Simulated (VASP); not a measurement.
PtRh:

```
Rh Pt
1.0
     0.00000    2.58333    2.58333
     2.58333    0.00000    2.58333
     2.58333    2.58333    0.00000
Rh Pt
1 1
Direct
  0.50000 0.50000 0.50000
  0.00000 0.00000 0.00000
```

The cell was built by a generator and needn't be a form met in nature.

```yaml
Program: VASP 6.6.1
Task: relaxation of cell and atoms
Functional: LDA
Potentials_or_basis: VASP PAW LDA potentials, release 64 (Rh_pv, Pt)
Cutoff: 600 eV
k_mesh: 7 × 7 × 7
Occupations: fermi-dirac, width 0.05 eV
Spin: spin-orbit coupling, no magnetisation
```

At the start: pressure -11.5 GPa; volume 17.24 Å³/atom.

Question: Where does the relaxation end?

Answer: Over 7 steps the energy falls by 37.6 meV/atom and the volume is 16.25 Å³/atom (-5.7 %); space group Fm-3m (No. 225, to 0.05 Å).

Step by step:
```tsv
step	energy change (eV)	largest force (eV/Å)	pressure (GPa)	volume (Å³)
1	0.0000	0.0000	-11.48	34.48
2	0.3371	0.0000	39.15	28.68
3	-0.0750	0.0000	-0.59	32.59
4	-0.0752	0.0000	-0.11	32.52
5	-0.0752	0.0000	0.16	32.48
6	-0.0751	0.0000	-0.29	32.55
7	-0.0752	0.0000	0.00	32.50
```

Final structure:
```cif
data_structure
_symmetry_space_group_name_H-M 'P 1'
_symmetry_Int_Tables_number 1
_cell_length_a 3.5822
_cell_length_b 3.5822
_cell_length_c 3.5822
_cell_angle_alpha 60.000
_cell_angle_beta 60.000
_cell_angle_gamma 60.000
_cell_volume 32.50
loop_
_atom_site_label
_atom_site_type_symbol
_atom_site_fract_x
_atom_site_fract_y
_atom_site_fract_z
_atom_site_occupancy
Rh1 Rh 0.50000 0.50000 0.50000 1
Pt1 Pt 0.00000 0.00000 0.00000 1
```

The LDA cell relaxation with spin-orbit coupling behind this (2 atoms in its input) took 4 min of wall time on one MPI rank of Intel Xeon Platinum 8559C (Emerald Rapids). Launch command: `mpirun -np 1 vasp_ncl > vasp.out`. The host was shared with other jobs.
